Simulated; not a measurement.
**LuH₂: settings compared**

Input:

```yaml
crystal:
  lattice:
    - [0.0, 2.574864, 2.574864]
    - [2.574864, 0.0, 2.574864]
    - [2.574864, 2.574864, 0.0]
  atoms:
    - { symbol: Lu, position: [0.0, 0.0, 0.0] }
    - { symbol: H, position: [0.25, 0.25, 0.25] }
    - { symbol: H, position: [0.75, 0.75, 0.75] }
  symmetry: { tolerance: 0.0003 }
kpoints:
  mp_grid: { grid: [6, 6, 6], shift: [0, 0, 0] }
magnetization:
  spin_polarized: false
scf:
  occupations: { method: cold, width: 0.0498 }
hamiltonian:
  pseudopotentials: { kind: paw }
  xc: pbe
basis:
  ecutwfc: 420
output:
  forces: true
  stress: true
  eigenvalues: true
  write_density: true
  write_potential: true
  elf: true
  volumetric_format: npy
```

The command:

```bash
dft run input.yaml --threads 1 --pin off --max-ram 2560MiB --backend cpu --events-out ev --progress --plain --runs-dir out
```

Origin of the cell: a known structure type with other elements, at an estimated volume, so it need not be a known compound.

Output of this run (shortened):

```
Pseudopotentials: kind: paw
Pseudopotential: Lu, paw, valence charge 25, recommended cutoff 420 eV (normal), Lu.paw
Pseudopotential: H, paw, valence charge 1, recommended cutoff 420 eV (normal), H.paw
Functional definition: PBE
  exchange = pbe_x(kappa = kappa, mu = beta*pi^2/3)
  correlation = pbe_c(beta = beta)
Crystal: 3 atoms, lattice volume = 34.142 Å³
Basis set: ecut = 420 eV, 645 PW (Γ), exchange–correlation on 50×50×50 points (8 copies of the dense FFT grid, shifted against one another)
Bands: 18, of which v1, the nominal top of the filled ones, is band 14 counted from 1 (13 counted from 0)
Symmetry: 48 space group operations
Space group: Fm-3m (ITA 225), of the structure as read, at distance tolerance 9.7e-4 Å
k-points: 16 of 216
[… 4 lines left out …]
Initial density: superposition of atomic densities (neutral atoms: chi_scale 0, normalization atom), corrected by the library's trained network
Functional: x = pbe(κ = 0.804, μ = 0.219515), c = pbe(β = 0.066725)
SCF iter   1: F=—  HF=-14766.090946 eV  Δρ=5.31e-4  dr2=3.11e-5
SCF iter   2: F=—  HF=-14766.089585 eV  S|Δr|=    0.00e0  Δρ=3.18e-4  dr2=1.04e-5  defer=3
SCF iter   3: F=—  HF=-14766.089650 eV  S|Δr|=    0.00e0  Δρ=1.31e-4  dr2=2.12e-6  defer=3
SCF iter   4: F=—  HF=-14766.089663 eV  S|Δr|=    0.00e0  Δρ=3.10e-5  dr2=1.29e-7  defer=3
SCF iter   5: F=-14766.089663 eV  HF=-14766.089663 eV  S|Δr|=    0.00e0  Δρ=1.21e-5  dr2=1.07e-8
SCF 1 converged in 5 iterations: F = -14766.089663 eV  dr2 = 1.07e-8
SCF converged after 5 iterations
Stability not checked: this state was not tested for a lower state beside it, because cold or Methfessel-Paxton smearing, or corrected tetrahedra, fill the levels in a way that the test cannot read (fill_not_monotonic; […]
Free energy (F): -14766.089663 eV
Harris-Foulkes:  -14766.089663 eV  (|F-HF|=2.34e-8)
Internal energy: -14766.088489 eV  (E = F + TS)
E sigma→0 (E₀):  -14766.089271 eV
Entropy (-TS):   -0.001174 eV (-0.391 meV/atom)
Fermi energy:    12.594194 eV
--- Per-component energies (eV) ---
  E_band       = -35.670199
  E_kinetic    = 445.738859
  E_local      = -6958.333341  (includes V_loc(G=0)·N_el)
  E_nonlocal   = 577.524607
  E_hartree    = 2914.390700
  E_xc         = -236.967624
  E_vxc        = -282.630033  (∫ρ·V_xc dr)
  E_paw        = -7374.150417  (= ΣΔE_a)
  E_vpaw       = 353.253325  (= ΣTr[D̂ρ^β])
  E_aug_tail   = -0.002389  (compensation charges beyond the density's cutoff)
  E_ewald      = -4134.288884
  E_smearing   = -0.001174  (= −TS)
  Σ components = -14766.089663   (vs F -14766.089663, Δ=0.00e0)
--- Forces (eV/Å), atoms counted from 1 ---
  atom   1  Lu     0.000000     0.000000    -0.000000
  atom   2  H      0.000000    -0.000000     0.000000
  atom   3  H     -0.000000    -0.000000    -0.000000
  max |Σ_I F_I| component: 0.0 eV/Å
--- Stress (GPa, compression-positive) ---
       -6.049762      -0.000000       0.000000
       -0.000000      -6.049762      -0.000000
        0.000000      -0.000000      -6.049762
  P = ⅓ Tr σ = -6.0498 GPa (-60.498 kbar)
```

The same input was run again with these changes:

1. `kpoints.mp_grid.grid` [6, 6, 6] → [9, 9, 9]; `scf.occupations.method` cold → gaussian; `scf.occupations.width` 0.0498 → 0.001
2. `crystal.symmetry` { tolerance: 0.0003 } → { detect: false }; `magnetization` { spin_polarized: false } → { spin_polarized: true } (starts: ferro); `hamiltonian.dispersion` default → d3bjatm; typed moments: Lu1 3, H2 1, H3 3
3. `scf.lower_state_search` default → full; `kpoints.mp_grid.shift` [0, 0, 0] → [0.5, 0.5, 0.5]
4. `hamiltonian.hubbard` default → { sites: [{ species: H, l: p, u_eff: -5.0 }] }; `scf.max_iter` default → 100

```
 run            end  SCF iterations  P (GPa)  max force component (eV/Å)  moment (μB)  ΔE(σ→0) (meV/atom)
base      converged               5    -6.05                       0.000            –                   0
   1      converged               6    -6.03                       0.000            –                1.00
   2      converged              15    -8.26                       0.000         0.00                   –
   3      converged               6    -6.06                       0.010            –               -0.74
   4  input refused               0        –                           –            –                   –
```

Energies are compared only where functional, datasets, charge and starting cell are the same.

Caveats of the base run: no moments, though an odd count or open d shells may carry them; no spin-orbit coupling, though heavy elements are present; the k mesh is coarse if the cell is a metal.

Run 2: a starting moment was lost; typed moments were cut to what the open shells hold.
Run 3: the k mesh keeps only part of the crystal's symmetry.

Time of the base run: 1.1 s of wall time on 1 CPU thread(s) of a shared host, from the program's own first density.
